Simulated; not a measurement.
An input:

```yaml
crystal:
  lattice:
    - [4.2655792858, 0.0, 0.0]
    - [-2.1327896429, 3.6941000234, 0.0]
    - [0.0, 0.0, 2.6793231528]
  atoms:
    - { symbol: Os, position: [1.0, 0.0, 1.0] }
    - { symbol: Os, position: [0.3333333333, 0.6666666667, 0.5] }
    - { symbol: Os, position: [0.6666666667, 0.3333333333, 0.5] }
hamiltonian:
  xc: lda
  pseudopotentials:
    kind: paw
    paw:
      Os: "pseudopotentials/Os.paw"
basis:
  ecutwfc: 420
  fft_grid_basis: typed
kpoints:
  mp_grid: { grid: [11, 11, 15], shift: [0, 0, 0] }
magnetization:
  spin_polarized: false
scf:
  occupations: { method: fermi_dirac, width: 0.1 }
output:
  write_density: true
  write_potential: true
  elf: true
  volumetric_format: npy
```

and its output:

```
Warning: the record states the generating functional pbe (its physics header spells it `PBE`), which answers neither for hamiltonian.xc's functional nor for the lda family's — results may be inconsistent (PPs are generated against a specific XC)
Engine: dft, aarch64-unknown-linux-gnu
Pseudopotentials: kind: paw
Pseudopotential: Os, paw, valence charge 16, recommended cutoff 420 eV (normal) 
Functional definition: SPW92
  exchange = slater_x
  correlation = pw_c
Crystal: 3 atoms, lattice volume = 42.219 Å³
Basis set: ecut = 420 eV, 819 PW (Γ)
Bands: 29, of which v1, the nominal top of the filled ones, is band 24 counted from 1 (23 counted from 0)
Symmetry: 24 space group operations
Space group: P6/mmm (ITA 191), of the structure as read, at distance tolerance 3.5e-5 Å
k-points: 128 of 1815
Non-local potential: Os, projectors of the file, l = 0: 3, l = 1: 2, l = 2: 2, l = 3: 1
PAW form: soft (Blöchl's): semilocal exchange-correlation on the pseudo side does not see the compensation charge
PAW frozen core: Os, regenerated for the run's functional, and the local potential with it (the file was generated under x = pbe(κ = 0.804, μ = 0.2195149727645171), c = pbe(β = 0.06672455060314922))
PAW one-centre angular grid: Os, 590 points (default); XC on 64 Gauss nodes
Initial density: superposition of atomic densities (neutral atoms: chi_scale 0, normalization atom), corrected by the library's trained network
Initial wavefunctions: pseudopotential atomic-orbital guess
Functional: x = slater, c = lda
SCF iter   1: F=—  HF=-33354.369480 eV  |F-HF|=—  |Δ(HF+E_count)|=         —  Δρ=1.20e-2  dr2=2.19e-2  ethr=1.77e-3  ⟨swp⟩=5.1  Hψ=12998  notcnv=0
SCF iter   2: F=—  HF=-33354.366833 eV  |F-HF|=—  |Δ(HF+E_count)|=   2.65e-3  Δρ=6.55e-3  dr2=7.46e-3  ethr=4.56e-5  ⟨swp⟩=1.4  Hψ=4829  notcnv=0
SCF iter   3: F=—  HF=-33354.365692 eV  |F-HF|=—  |Δ(HF+E_count)|=   1.14e-3  Δρ=3.47e-4  dr2=4.80e-5  ethr=1.55e-5  ⟨swp⟩=2.5  Hψ=6548  notcnv=0
SCF iter   4: F=—  HF=-33354.365692 eV  |F-HF|=—  |Δ(HF+E_count)|=   3.89e-7  Δρ=9.88e-5  dr2=3.93e-6  ethr=9.99e-8  ⟨swp⟩=2.1  Hψ=5384  notcnv=0
iter 5 did not close the SCF: its close was put off for the readings that it lacked (scf_convergence_deferred on its scf_iter line)
SCF iter   5: F=-33354.365691 eV  HF=-33354.365691 eV  |F-HF|=1.51e-8  |Δ(HF+E_count)|=   1.52e-6  Δρ=1.90e-5  dr2=5.95e-8  ethr=8.19e-9  ⟨swp⟩=2.1  Hψ=5884  notcnv=0
SCF iter   6: F=-33354.365691 eV  HF=-33354.365691 eV  |F-HF|=3.37e-9  |Δ(HF+E_count)|=   8.55e-9  Δρ=3.88e-6  dr2=4.36e-9  ethr=1.24e-10  ⟨swp⟩=1.0  Hψ=11296  notcnv=0
SCF 1 converged in 6 iterations: F = -33354.365691 eV  dr2 = 4.36e-9
SCF converged after 6 iterations
Free energy (F): -33354.365691 eV
Harris-Foulkes:  -33354.365691 eV  (|F-HF|=3.37e-9)
Internal energy: -33354.279354 eV  (E = F + TS)
E sigma→0 (E₀):  -33354.322522 eV
Entropy (-TS):   -0.086337 eV (-28.779 meV/atom)
Fermi energy:    25.688024 eV
--- Per-component energies (eV) ---
  E_band       = -217.758656
  E_kinetic    = 1690.848163
  E_local      = -2418.610654  (includes V_loc(G=0)·N_el)
  E_nonlocal   = 16.204427
  E_hartree    = 997.326453
  E_xc         = -796.367521
  E_vxc        = -853.137371  (∫ρ·V_xc dr)
  E_paw        = -26243.368103  (= ΣΔE_a)
  E_vpaw       = -647.712548  (= ΣTr[D̂ρ^β])
  E_aug_tail   = -0.000274  (compensation charges beyond the density's cutoff)
  E_ewald      = -6601.400048
  E_core_change = 1.088202  (= ΣΔE_core)
  E_smearing   = -0.086337  (= −TS)
  E_closure    = -0.000000  (closes the sum)
  Σ components = -33354.365691   (vs F -33354.365691, Δ=0.00e0)
--- Band table (eV; the first three rows and the last of 128) ---
  k-point 0: bands = ["-61.1038", "-61.0139", "-60.9019", "-20.9187", "-20.9187", "-20.5839", "-20.5839", "-20.2363", "-19.9686", "-19.9267", "-19.8609", "-19.8609", "14.5947", "18.4033", "21.1441", "21.4132", "21.4132", "21.4323", "21.4323", "22.2156", "23.1726", "23.1726", "24.0321", "24.0321", "24.0947", "24.0947", "28.1870", "28.1870", "32.8298"]
  k-point 1: bands = ["-61.1012", "-61.0132", "-60.9003", "-20.9154", "-20.9154", "-20.5764", "-20.5764", "-20.2620", "-20.0003", "-19.9532", "-19.8633", "-19.8633", "14.7342", "18.5604", "21.2239", "21.2239", "21.3014", "21.3014", "21.3664", "22.3665", "23.0579", "23.0579", "24.1066", "24.1066", "24.3066", "24.3066", "28.0910", "28.0910", "32.7243"]
  k-point 2: bands = ["-61.0938", "-61.0113", "-60.8959", "-20.9061", "-20.9061", "-20.5550", "-20.5550", "-20.3340", "-20.0896", "-20.0278", "-19.8705", "-19.8705", "15.1374", "19.0033", "20.7357", "20.7357", "20.9600", "20.9600", "22.0228", "22.8220", "22.9612", "22.9612", "24.1001", "24.1001", "24.8174", "24.8174", "27.8746", "27.8746", "32.4145"]
  k-point 127: bands = ["-61.0123", "-60.9565", "-60.9396", "-21.1149", "-20.7745", "-20.7182", "-20.5543", "-20.4364", "-20.3447", "-20.2939", "-20.2607", "-19.8263", "17.8945", "19.3306", "19.7125", "20.2509", "20.4682", "20.8473", "21.4705", "22.3019", "23.0303", "23.0729", "24.9263", "26.8403", "27.2132", "28.1802", "28.5438", "28.8647", "30.7403"]
```

The run behind this (3 atoms in its input) took 3.8 s of wall time on 2 threads of Arm Neoverse V2. The host was shared with other jobs. The program was a development build.
